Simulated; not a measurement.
An input:

```yaml
crystal:
  lattice:
    - [-1.5003556195, 1.5003556195, 1.5003556195]
    - [1.5003556195, -1.5003556195, 1.5003556195]
    - [1.5003556195, 1.5003556195, -1.5003556195]
  atoms:
    - { symbol: Ru, position: [0.0, 0.0, 0.0] }
hamiltonian:
  xc: lda
  pseudopotentials:
    kind: paw
    paw:
      Ru: "pseudopotentials/Ru.paw"
basis:
  ecutwfc: 420
  fft_grid_basis: typed
kpoints:
  mp_grid: { grid: [24, 24, 24], shift: [0, 0, 0] }
magnetization:
  spin_polarized: false
scf:
  occupations: { method: fermi_dirac, width: 0.1 }
```

and its output:

```
Warning: the record states the generating functional pbe (its physics header spells it `PBE`), which answers neither for hamiltonian.xc's functional nor for the lda family's — results may be inconsistent (PPs are generated against a specific XC)
Engine: dft, aarch64-unknown-linux-gnu
Pseudopotentials: kind: paw
Pseudopotential: Ru, paw, valence charge 16, recommended cutoff 420 eV (normal) 
Functional definition: SPW92
  exchange = slater_x
  correlation = pw_c
Crystal: 1 atoms, lattice volume = 13.510 Å³
Basis set: ecut = 420 eV, 249 PW (Γ)
Bands: 12, of which v1, the nominal top of the filled ones, is band 8 counted from 1 (7 counted from 0)
Symmetry: 48 space group operations
Space group: Im-3m (ITA 229), of the structure as read, at distance tolerance 2.4e-5 Å
k-points: 413 of 13824
Non-local potential: Ru, projectors of the file, l = 0: 3, l = 1: 2, l = 2: 2, l = 3: 1
PAW form: soft (Blöchl's): semilocal exchange-correlation on the pseudo side does not see the compensation charge
PAW frozen core: Ru, regenerated for the run's functional, and the local potential with it (the file was generated under x = pbe(κ = 0.804, μ = 0.2195149727645171), c = pbe(β = 0.06672455060314922))
PAW one-centre angular grid: Ru, 590 points (default); XC on 64 Gauss nodes
Initial density: superposition of atomic densities (neutral atoms: chi_scale 0, normalization atom), corrected by the library's trained network
Initial wavefunctions: pseudopotential atomic-orbital guess
Functional: x = slater, c = lda
SCF iter   1: F=—  HF=-5757.646556 eV  |F-HF|=—  |Δ(HF+E_count)|=         —  Δρ=7.63e-3  dr2=4.29e-3  ethr=1.77e-3  ⟨swp⟩=5.0  Hψ=27555  notcnv=0
SCF iter   2: F=—  HF=-5757.644883 eV  |F-HF|=—  |Δ(HF+E_count)|=   1.67e-3  Δρ=2.92e-3  dr2=2.39e-4  ethr=2.68e-5  ⟨swp⟩=2.1  Hψ=11428  notcnv=0
SCF iter   3: F=—  HF=-5757.644896 eV  |F-HF|=—  |Δ(HF+E_count)|=   1.35e-5  Δρ=1.42e-3  dr2=5.19e-5  ethr=1.49e-6  ⟨swp⟩=2.5  Hψ=8361  notcnv=0
SCF iter   4: F=—  HF=-5757.644911 eV  |F-HF|=—  |Δ(HF+E_count)|=   1.47e-5  Δρ=7.85e-5  dr2=3.51e-7  ethr=3.25e-7  ⟨swp⟩=1.0  Hψ=4992  notcnv=0
iter 5 did not close the SCF: its close was put off for the readings that it lacked (scf_convergence_deferred on its scf_iter line)
SCF iter   5: F=-5757.644911 eV  HF=-5757.644911 eV  |F-HF|=5.66e-8  |Δ(HF+E_count)|=   1.52e-8  Δρ=2.43e-5  dr2=7.48e-8  ethr=2.20e-9  ⟨swp⟩=2.0  Hψ=8283  notcnv=0
SCF iter   6: F=-5757.644911 eV  HF=-5757.644911 eV  |F-HF|=4.28e-9  |Δ(HF+E_count)|=   2.25e-8  Δρ=6.64e-6  dr2=5.62e-9  ethr=4.68e-10  ⟨swp⟩=1.0  Hψ=13261  notcnv=0
SCF 1 converged in 6 iterations: F = -5757.644911 eV  dr2 = 5.62e-9
SCF converged after 6 iterations
Free energy (F): -5757.644911 eV
Harris-Foulkes:  -5757.644911 eV  (|F-HF|=4.28e-9)
Internal energy: -5757.585456 eV  (E = F + TS)
E sigma→0 (E₀):  -5757.615184 eV
Entropy (-TS):   -0.059454 eV (-59.454 meV/atom)
Fermi energy:    23.521242 eV
--- Per-component energies (eV) ---
  E_band       = -53.207080
  E_kinetic    = 515.388362
  E_local      = -1258.934455  (includes V_loc(G=0)·N_el)
  E_nonlocal   = 349.517991
  E_hartree    = 402.498597
  E_xc         = -189.560941
  E_vxc        = -238.936520  (∫ρ·V_xc dr)
  E_paw        = -3341.706428  (= ΣΔE_a)
  E_vpaw       = -225.242387  (= ΣTr[D̂ρ^β])
  E_aug_tail   = -0.000242  (compensation charges beyond the density's cutoff)
  E_ewald      = -2235.360025
  E_core_change = 0.571685  (= ΣΔE_core)
  E_smearing   = -0.059454  (= −TS)
  E_closure    = 0.000000  (closes the sum)
  Σ components = -5757.644911   (vs F -5757.644911, Δ=0.00e0)
```

Cost: the run behind this took 1.9 s (wall time) on 2 threads of Arm Neoverse V1. The host was shared, so the time is rough. The program was a development build.
